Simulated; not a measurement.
Is this TiSn2O6 structure stable?

The structure comes from a generated guess, relaxed at this level; another structure or a mixture of phases may lie lower.

All numbers below come from DFT PBE, scalar-relativistic, plane waves, PAW. The final run on the 9-atom cell used 420 eV, a Γ-centred 6×6×4 mesh, 0.02 eV smearing and no spin polarisation.

```cif
data_structure
_symmetry_space_group_name_H-M 'C2'
_symmetry_Int_Tables_number 5
_cell_length_a 9.9285
_cell_length_b 5.4986
_cell_length_c 6.3164
_cell_angle_alpha 90.000
_cell_angle_beta 91.261
_cell_angle_gamma 90.000
_cell_volume 344.75
loop_
_atom_site_label
_atom_site_type_symbol
_atom_site_symmetry_multiplicity
_atom_site_Wyckoff_symbol
_atom_site_fract_x
_atom_site_fract_y
_atom_site_fract_z
_atom_site_occupancy
Ti1 Ti 2 a 0.00000 0.55729 0.00000 1
Sn1 Sn 4 c 0.73175 0.72694 0.32667 1
O1 O 4 c 0.63443 0.24585 0.89709 1
O2 O 4 c 0.56286 0.86250 0.21369 1
O3 O 4 c 0.79566 0.88607 0.58969 1
```

Formation energies are uncorrected and refer to the elements' standard structures at the same level (O₂ as a molecule). The references include grey tin.

**Question.** These tests were run: energy against the elements; phonons on a 2×2×1 q mesh; elastic tensor. What do they show?

**Answer.**

```json
{"test": "energy against the elements", "result": "−1.865 eV/atom"}
{"test": "phonons on a 2×2×1 q mesh", "result": "no imaginary mode on the mesh, but the interpolation dips to 71i cm⁻¹ between its points"}
{"test": "elastic tensor", "result": "least eigenvalue 4 GPa"}
```

It fails none of these tests outright. Other phases of the system weren't compared here, so this isn't yet thermodynamic stability. Undecided within the accuracy: phonons on a 2×2×1 q mesh.

The run for the phonons used a 6×6×4 k mesh. The run for the elastic tensor used a 6×6×4 k mesh.

Wall time of the runs, where recorded: PBE single point (9 atoms), 26 s; PBE cell relaxation (2 runs, 9 atoms), 37 s to 5.1 min each; PBE phonon run, 18 min; PBE elastic-constant run (9 atoms), 21 min. They ran on 4 threads of Arm Neoverse V2. Launch command: `dft run input.yaml --threads 4 --pin off --max-ram 8192MiB --backend cpu --events-out ev --progress --plain --runs-dir out`. Each time covers all that its run computed. The hosts were shared, and the program was a development build.
